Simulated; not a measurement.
# TiSe (Pm-3m): equation of state

Aim: energy against volume of TiSe in PBE, for its equilibrium volume and stiffness.

Everything below comes from runs of the program. Logs are shortened: lines on timing, memory, paths and dates and some standing lists are left out, and cuts for length are marked.

## 1. The structure

It takes space group Pm-3m (No. 221, cubic). The conventional cell has a = 3.204 Å, b = 3.204 Å, c = 3.204 Å, α = 90.00°, β = 90.00°, γ = 90.00°. Ti (site symmetry m-3m) is surrounded by 8 Se at 2.77 Å. Se (site symmetry m-3m) is surrounded by 8 Ti at 2.77 Å.

The cell was built by a generator and needn't be a form met in nature.

## 2. Single point, PBE, 15.45 Å³/atom (volume scaled by 0.94)

Input file input.yaml:

```yaml
crystal:
  lattice:
    - [3.138192262, 0.0, 0.0]
    - [0.0, 3.138192262, 0.0]
    - [0.0, 0.0, 3.138192262]
  atoms:
    - { symbol: Ti, position: [0.0, 0.0, 0.0] }
    - { symbol: Se, position: [0.5, 0.5, 0.5] }
hamiltonian:
  xc: pbe
  pseudopotentials: { kind: paw }
kpoints:
  mp_grid: { grid: [8, 8, 8] }
scf:
  occupations: { method: fermi_dirac, width: 0.05 }
output:
  forces: true
  stress: true
  eigenvalues: true
```

Potentials or basis: built-in PAW.

Run with:

```console
$ dft run input.yaml --threads 2 --pin off --max-ram 5632MiB --backend cpu --events-out ev --progress --plain --runs-dir out
```

Log:

```text
Warning: RAYON_NUM_THREADS=2 ignored (pool sized by the plan → 2); use --threads N
Engine: dft, x86_64-unknown-linux-gnu
Pseudopotentials: kind: paw
Pseudopotential: Ti, paw, valence charge 12, recommended cutoff 420 eV (normal), Ti.paw
Pseudopotential: Se, paw, valence charge 16, recommended cutoff 420 eV (normal), Se.paw
Functional definition: PBE
  parameter kappa = 0.804
  parameter beta = 0.06672455060314922
  exchange = pbe_x(kappa = kappa, mu = beta*pi^2/3)
  correlation = pbe_c(beta = beta)
Crystal: 2 atoms, lattice volume = 30.906 Å³
Basis set: ecut = 420 eV, 619 PW (Γ), exchange–correlation on 48×48×48 points (8 copies of the dense FFT grid, shifted against one another)
Bands: 18, of which v1, the nominal top of the filled ones, is band 14 counted from 1 (13 counted from 0)
Symmetry: 48 space group operations
Space group: Pm-3m (ITA 221), of the structure as read, at distance tolerance 3.1e-5 Å
k-points: 35 of 512
Non-local potential: Ti, projectors of the file, l = 0: 3, l = 1: 2, l = 2: 3, l = 3: 1
Non-local potential: Se, projectors of the file, l = 0: 2, l = 1: 2, l = 2: 3, l = 3: 1
PAW form: soft (Blöchl's): semilocal exchange-correlation on the pseudo side does not see the compensation charge
PAW one-centre angular grid: Ti, 590 points (default); XC on 64 Gauss nodes
PAW one-centre angular grid: Se, 590 points (default); XC on 64 Gauss nodes
Initial density: superposition of atomic densities (neutral atoms: chi_scale 0, normalization atom), corrected by the library's trained network
Initial wavefunctions: pseudopotential atomic-orbital guess
Functional: x = pbe(κ = 0.804, μ = 0.2195149727645171), c = pbe(β = 0.06672455060314922)
SCF iter   1: F=—  HF=-7970.406224 eV  |F-HF|=—  |Δ(HF+E_count)|=         —  Δρ=5.52e-3  dr2=7.42e-3  ethr=1.77e-3  ⟨swp⟩=5.1  Hψ=2586  notcnv=0
preconditioner: auto → none  [metal: Δε(μ)=0.019 eV  Ē_g=7.720 eV  σ=0.050 eV  W_gap=0.09  n_scr=6 (ndim 8)  ℏωp=21.1 eV  f_vac=0.000  D(μ)=0.83/eV (n_scr^D=6)  sad-step TF]
SCF iter   2: F=—  HF=-7970.405898 eV  |F-HF|=—  |Δ(HF+E_count)|=   3.26e-4  Δρ=3.36e-3  dr2=3.28e-3  ethr=2.65e-5  ⟨swp⟩=2.0  Hψ=1025  notcnv=0
SCF iter   3: F=—  HF=-7970.405651 eV  |F-HF|=—  |Δ(HF+E_count)|=   2.47e-4  Δρ=4.06e-4  dr2=5.55e-5  ethr=1.17e-5  ⟨swp⟩=2.0  Hψ=730  notcnv=0
SCF iter   4: F=—  HF=-7970.405642 eV  |F-HF|=—  |Δ(HF+E_count)|=   8.77e-6  Δρ=9.63e-5  dr2=1.95e-6  ethr=1.98e-7  ⟨swp⟩=2.0  Hψ=1087  notcnv=0
iter 5 did not close the SCF: its close was put off for the readings that it lacked (scf_convergence_deferred on its scf_iter line)
SCF iter   5: F=-7970.405642 eV  HF=-7970.405642 eV  |F-HF|=1.16e-8  |Δ(HF+E_count)|=   5.29e-7  Δρ=2.27e-5  dr2=8.71e-8  ethr=6.98e-9  ⟨swp⟩=2.0  Hψ=1086  notcnv=0
SCF iter   6: F=-7970.405642 eV  HF=-7970.405642 eV  |F-HF|=1.86e-9  |Δ(HF+E_count)|=   3.96e-8  Δρ=3.17e-6  dr2=8.57e-10  ethr=3.11e-10  ⟨swp⟩=2.8  Hψ=2189  notcnv=0
SCF 1 converged in 6 iterations: F = -7970.405642 eV  dr2 = 8.57e-10
SCF converged after 6 iterations
Free energy (F): -7970.405642 eV
Harris-Foulkes:  -7970.405642 eV  (|F-HF|=1.86e-9)
Internal energy: -7970.399362 eV  (E = F + TS)
E sigma→0 (E₀):  -7970.402502 eV
Entropy (-TS):   -0.006280 eV (-3.140 meV/atom)
Fermi energy:    16.465020 eV
--- Per-component energies (eV) ---
  E_band       = -399.702249
  E_kinetic    = 396.996473
  E_local      = -2579.855449  (includes V_loc(G=0)·N_el)
  E_nonlocal   = -586.199304
  E_hartree    = 1273.346751
  E_xc         = -204.648281
  E_vxc        = -224.264936  (∫ρ·V_xc dr)
  E_paw        = -2959.740547  (= ΣΔE_a)
  E_vpaw       = 46.927639  (= ΣTr[D̂ρ^β])
  E_aug_tail   = -0.000375  (compensation charges beyond the density's cutoff)
  E_ewald      = -3310.298631
  E_smearing   = -0.006280  (= −TS)
  E_closure    = 0.000000  (closes the sum)
  Σ components = -7970.405642   (vs F -7970.405642, Δ=0.00e0)
--- Forces (eV/Å), atoms counted from 1 ---
  atom   1  Ti     0.00000000     0.00000000     0.00000000
  atom   2  Se     0.00000000     0.00000000     0.00000000
  max |Σ_I F_I| component: 2.10e-30 eV/Å
--- Stress (GPa, compression-positive) ---
        8.157455      -0.000000       0.000000
        0.000000       8.157455       0.000000
       -0.000000       0.000000       8.157455
  P = ⅓ Tr σ = 8.1575 GPa (81.575 kbar)
--- Band table (eV; the first three rows and the last of 35) ---
  k-point 0: bands = ["-40.7788", "-32.1894", "-32.1894", "-32.1863", "-32.1863", "-32.1863", "-16.9880", "-16.9880", "-16.9880", "0.1291", "14.4652", "14.4652", "14.8069", "14.8069", "14.8069", "17.9123", "17.9123", "17.9123"]
  k-point 1: bands = ["-40.7762", "-32.1894", "-32.1883", "-32.1866", "-32.1866", "-32.1862", "-17.0193", "-16.9849", "-16.9849", "0.3134", "12.7360", "14.5799", "14.6239", "14.6239", "15.7819", "17.9418", "18.2277", "18.2277"]
  k-point 2: bands = ["-40.7697", "-32.1893", "-32.1874", "-32.1874", "-32.1862", "-32.1855", "-17.0942", "-16.9774", "-16.9774", "0.8154", "10.5664", "14.2550", "14.2550", "14.8826", "16.8485", "18.0145", "19.0036", "19.0036"]
  k-point 34: bands = ["-40.7265", "-32.1907", "-32.1907", "-32.1907", "-32.1774", "-32.1774", "-17.1274", "-17.1274", "-17.1274", "4.0897", "9.8439", "9.8439", "9.8439", "18.9514", "18.9514", "18.9521", "18.9521", "18.9521"]
```

It took 1.8 s on 2 threads of Intel Xeon at 2.50GHz (Skylake/Cascade Lake), shared host; peak memory 0.34 GiB.

What came out:

- Free energy: -7970.4056 eV
- Pressure: 8.2 GPa
- Band gap on the k mesh: none (metal or under the smearing width)

## 3. Single point, PBE, 15.78 Å³/atom (volume scaled by 0.96)

Changes to input.yaml since step 2:

```diff
@@ -2,5 +2,5 @@
   lattice:
-    - [3.138192262, 0.0, 0.0]
-    - [0.0, 3.138192262, 0.0]
-    - [0.0, 0.0, 3.138192262]
+    - [3.1602929357, 0.0, 0.0]
+    - [0.0, 3.1602929357, 0.0]
+    - [0.0, 0.0, 3.1602929357]
   atoms:
@@ -19 +19,5 @@
   eigenvalues: true
+  write_density: true
+  write_potential: true
+  elf: true
+  volumetric_format: npy
```

Potentials or basis: built-in PAW.

Run with:

```console
$ dft run input.yaml --threads 2 --pin off --max-ram 5632MiB --backend cpu --events-out ev --progress --plain --runs-dir out
```

It took 2.3 s on 2 threads of Intel Xeon at 2.50GHz (Skylake/Cascade Lake), shared host; peak memory 0.34 GiB.

Results (log left out):

```
Free energy            : -7970.4328 eV
Pressure               : 5.1 GPa
Band gap on the k mesh : none (metal or under the smearing width)
```

## 4. Single point, PBE, 16.11 Å³/atom (volume scaled by 0.98)

Input file input.yaml:

```yaml
crystal:
  lattice:
    - [3.1820887481, 0.0, 0.0]
    - [0.0, 3.1820887481, 0.0]
    - [0.0, 0.0, 3.1820887481]
  atoms:
    - { symbol: Ti, position: [0.0, 0.0, 0.0] }
    - { symbol: Se, position: [0.5, 0.5, 0.5] }
hamiltonian:
  xc: pbe
  pseudopotentials: { kind: paw }
kpoints:
  mp_grid: { grid: [8, 8, 8] }
scf:
  occupations: { method: fermi_dirac, width: 0.05 }
output:
  forces: true
  stress: true
  eigenvalues: true
```

Potentials or basis: built-in PAW.

Run with:

```console
$ dft run input.yaml --threads 2 --pin off --max-ram 5632MiB --backend cpu --events-out ev --progress --plain --runs-dir out
```

Log:

```text
Warning: RAYON_NUM_THREADS=2 ignored (pool sized by the plan → 2); use --threads N
[... 9 set-up lines as earlier in the session ...]
Crystal: 2 atoms, lattice volume = 32.221 Å³
Basis set: ecut = 420 eV, 619 PW (Γ), exchange–correlation on 48×48×48 points (8 copies of the dense FFT grid, shifted against one another)
Bands: 18, of which v1, the nominal top of the filled ones, is band 14 counted from 1 (13 counted from 0)
[... 1 set-up line as earlier in the session ...]
Space group: Pm-3m (ITA 221), of the structure as read, at distance tolerance 3.2e-5 Å
k-points: 35 of 512
[... 8 set-up lines as earlier in the session ...]
SCF iter   1: F=—  HF=-7970.449316 eV  |F-HF|=—  |Δ(HF+E_count)|=         —  Δρ=5.84e-3  dr2=1.12e-2  ethr=1.77e-3  ⟨swp⟩=5.1  Hψ=2568  notcnv=0
preconditioner: auto → none  [metal: Δε(μ)=0.079 eV  Ē_g=7.508 eV  σ=0.050 eV  W_gap=0.35  n_scr=6 (ndim 8)  ℏωp=20.7 eV  f_vac=0.000  D(μ)=0.79/eV (n_scr^D=6)  sad-step TF]
SCF iter   2: F=—  HF=-7970.448731 eV  |F-HF|=—  |Δ(HF+E_count)|=   5.85e-4  Δρ=3.70e-3  dr2=5.35e-3  ethr=3.99e-5  ⟨swp⟩=2.0  Hψ=1022  notcnv=0
SCF iter   3: F=—  HF=-7970.448080 eV  |F-HF|=—  |Δ(HF+E_count)|=   6.51e-4  Δρ=4.60e-4  dr2=6.64e-5  ethr=1.91e-5  ⟨swp⟩=2.0  Hψ=797  notcnv=0
SCF iter   4: F=—  HF=-7970.448083 eV  |F-HF|=—  |Δ(HF+E_count)|=   3.37e-6  Δρ=1.20e-4  dr2=1.68e-6  ethr=2.37e-7  ⟨swp⟩=2.0  Hψ=1126  notcnv=0
SCF iter   5: F=—  HF=-7970.448085 eV  |F-HF|=—  |Δ(HF+E_count)|=   1.13e-6  Δρ=2.80e-5  dr2=1.51e-7  ethr=6.00e-9  ⟨swp⟩=2.0  Hψ=1087  notcnv=0
SCF iter   6: F=-7970.448085 eV  HF=-7970.448085 eV  |F-HF|=2.31e-9  |Δ(HF+E_count)|=   2.22e-8  Δρ=4.75e-6  dr2=2.94e-9  ethr=3.57e-10  ⟨swp⟩=4.9  Hψ=2679  notcnv=0
SCF 1 converged in 6 iterations: F = -7970.448085 eV  dr2 = 2.94e-9
SCF converged after 6 iterations
Free energy (F): -7970.448085 eV
Harris-Foulkes:  -7970.448085 eV  (|F-HF|=2.31e-9)
Internal energy: -7970.441617 eV  (E = F + TS)
E sigma→0 (E₀):  -7970.444851 eV
Entropy (-TS):   -0.006468 eV (-3.234 meV/atom)
Fermi energy:    15.675596 eV
--- Per-component energies (eV) ---
  E_band       = -420.517565
  E_kinetic    = 394.893632
  E_local      = -2649.016684  (includes V_loc(G=0)·N_el)
  E_nonlocal   = -586.117071
  E_hartree    = 1297.961798
  E_xc         = -203.840149
  E_vxc        = -223.172799  (∫ρ·V_xc dr)
  E_paw        = -2959.689211  (= ΣΔE_a)
  E_vpaw       = 46.971632  (= ΣTr[D̂ρ^β])
  E_aug_tail   = -0.000425  (compensation charges beyond the density's cutoff)
  E_ewald      = -3264.633507
  E_smearing   = -0.006468  (= −TS)
  E_closure    = -0.000000  (closes the sum)
  Σ components = -7970.448085   (vs F -7970.448085, Δ=0.00e0)
--- Forces (eV/Å), atoms counted from 1 ---
  atom   1  Ti    -0.00000000     0.00000000     0.00000000
  atom   2  Se    -0.00000000     0.00000000    -0.00000000
  max |Σ_I F_I| component: 5.78e-30 eV/Å
--- Stress (GPa, compression-positive) ---
        2.394920       0.000000       0.000000
        0.000000       2.394920       0.000000
        0.000000       0.000000       2.394920
  P = ⅓ Tr σ = 2.3949 GPa (23.949 kbar)
--- Band table (eV; the first three rows and the last of 35) ---
  k-point 0: bands = ["-41.6534", "-32.9123", "-32.9123", "-32.9099", "-32.9099", "-32.9099", "-17.8629", "-17.8629", "-17.8629", "-0.3689", "13.8093", "13.8093", "14.0053", "14.0053", "14.0053", "17.0433", "17.0433", "17.0433"]
  k-point 1: bands = ["-41.6512", "-32.9123", "-32.9114", "-32.9102", "-32.9102", "-32.9099", "-17.8894", "-17.8603", "-17.8603", "-0.1965", "12.0514", "13.8414", "13.8414", "13.9170", "15.0003", "17.0708", "17.3352", "17.3352"]
  k-point 2: bands = ["-41.6459", "-32.9123", "-32.9109", "-32.9109", "-32.9099", "-32.9091", "-17.9527", "-17.8540", "-17.8540", "0.2714", "9.9405", "13.5074", "13.5074", "14.2000", "16.0118", "17.1384", "18.0588", "18.0588"]
  k-point 34: bands = ["-41.6103", "-32.9136", "-32.9136", "-32.9136", "-32.9023", "-32.9023", "-17.9832", "-17.9832", "-17.9832", "3.3061", "9.3156", "9.3156", "9.3156", "18.0034", "18.0034", "18.1100", "18.1100", "18.1100"]
```

It took 2 s on 2 threads of Intel Xeon at 2.50GHz (Skylake/Cascade Lake), shared host; peak memory 0.34 GiB.

What came out:

* Free energy: -7970.4481 eV
* Pressure: 2.4 GPa
* Band gap on the k mesh: none (metal or under the smearing width)

## 5. Single point, PBE, 16.44 Å³/atom

Changes to input.yaml since step 4:

```diff
@@ -2,5 +2,5 @@
   lattice:
-    - [3.1820887481, 0.0, 0.0]
-    - [0.0, 3.1820887481, 0.0]
-    - [0.0, 0.0, 3.1820887481]
+    - [3.20359, 0.0, 0.0]
+    - [0.0, 3.20359, 0.0]
+    - [0.0, 0.0, 3.20359]
   atoms:
```

Run with:

```console
$ dft run input.yaml --threads 2 --pin off --max-ram 5632MiB --backend cpu --events-out ev --progress --plain --runs-dir out
```

Wall time 2.2 s (2 threads of Intel Xeon at 2.50GHz (Skylake/Cascade Lake), shared host); peak memory 0.34 GiB.

The run converged. Its results:

```yaml
Free_energy: -7970.4528 eV
Pressure: -0.1 GPa
Band_gap_on_the_k_mesh: none (metal or under the smearing width)
```

## 6. Single point, PBE, 16.77 Å³/atom (volume scaled by 1.02)

Changes to input.yaml since step 5:

```diff
@@ -2,5 +2,5 @@
   lattice:
-    - [3.20359, 0.0, 0.0]
-    - [0.0, 3.20359, 0.0]
-    - [0.0, 0.0, 3.20359]
+    - [3.2248064461, 0.0, 0.0]
+    - [0.0, 3.2248064461, 0.0]
+    - [0.0, 0.0, 3.2248064461]
   atoms:
```

Potentials or basis: built-in PAW.

Run with:

```console
$ dft run input.yaml --threads 2 --pin off --max-ram 5632MiB --backend cpu --events-out ev --progress --plain --runs-dir out
```

Wall time 2.2 s (2 threads of Intel Xeon at 2.50GHz (Skylake/Cascade Lake), shared host); peak memory 0.34 GiB.

The run converged. Its results:

```yaml
Free_energy: -7970.4480 eV
Pressure: -2.3 GPa
Band_gap_on_the_k_mesh: none (metal or under the smearing width)
```

## 7. Single point, PBE, 17.10 Å³/atom (volume scaled by 1.04)

Changes to input.yaml since step 6:

```diff
@@ -2,5 +2,5 @@
   lattice:
-    - [3.2248064461, 0.0, 0.0]
-    - [0.0, 3.2248064461, 0.0]
-    - [0.0, 0.0, 3.2248064461]
+    - [3.2457473345, 0.0, 0.0]
+    - [0.0, 3.2457473345, 0.0]
+    - [0.0, 0.0, 3.2457473345]
   atoms:
@@ -19 +19,5 @@
   eigenvalues: true
+  write_density: true
+  write_potential: true
+  elf: true
+  volumetric_format: npy
```

Run with:

```console
$ dft run input.yaml --threads 2 --pin off --max-ram 5632MiB --backend cpu --events-out ev --progress --plain --runs-dir out
```

It took 2.4 s on 2 threads of Intel Xeon at 2.50GHz (Skylake/Cascade Lake), shared host; peak memory 0.34 GiB.

The run converged. Its results:

| Item | Value |
| --- | --- |
| Free energy | -7970.4346 eV |
| Pressure | -4.2 GPa |
| Band gap on the k mesh | none (metal or under the smearing width) |

## 8. Single point, PBE, 17.43 Å³/atom (volume scaled by 1.06)

Changes to input.yaml since step 7:

```diff
@@ -2,5 +2,5 @@
   lattice:
-    - [3.2457473345, 0.0, 0.0]
-    - [0.0, 3.2457473345, 0.0]
-    - [0.0, 0.0, 3.2457473345]
+    - [3.2664214418, 0.0, 0.0]
+    - [0.0, 3.2664214418, 0.0]
+    - [0.0, 0.0, 3.2664214418]
   atoms:
```

Run with:

```console
$ dft run input.yaml --threads 2 --pin off --max-ram 5632MiB --backend cpu --events-out ev --progress --plain --runs-dir out
```

Run time: 2.4 s. Hardware: 2 threads of Intel Xeon at 2.50GHz (Skylake/Cascade Lake), shared host; peak memory 0.34 GiB.

The run converged. Its results:

| Quantity | Value |
| --- | --- |
| Free energy | -7970.4135 eV |
| Pressure | -6.0 GPa |
| Band gap on the k mesh | none (metal or under the smearing width) |

## 9. Equation of state, PBE

Potentials or basis: built-in PAW.

This step only gathers the single runs of the series.

What came out:

| Property | Result |
| --- | --- |
| Equilibrium volume | 16.43 Å³/atom |
| Bulk modulus | 116 GPa |
| Pressure derivative of the bulk modulus | 4.3 |

Energy against volume, from the lowest point:
```tsv
volume (Å³/atom)	energy (meV/atom)
15.453	23.58
15.782	10.02
16.110	2.36
16.439	0.00
16.768	2.41
17.097	9.10
17.426	19.66
```
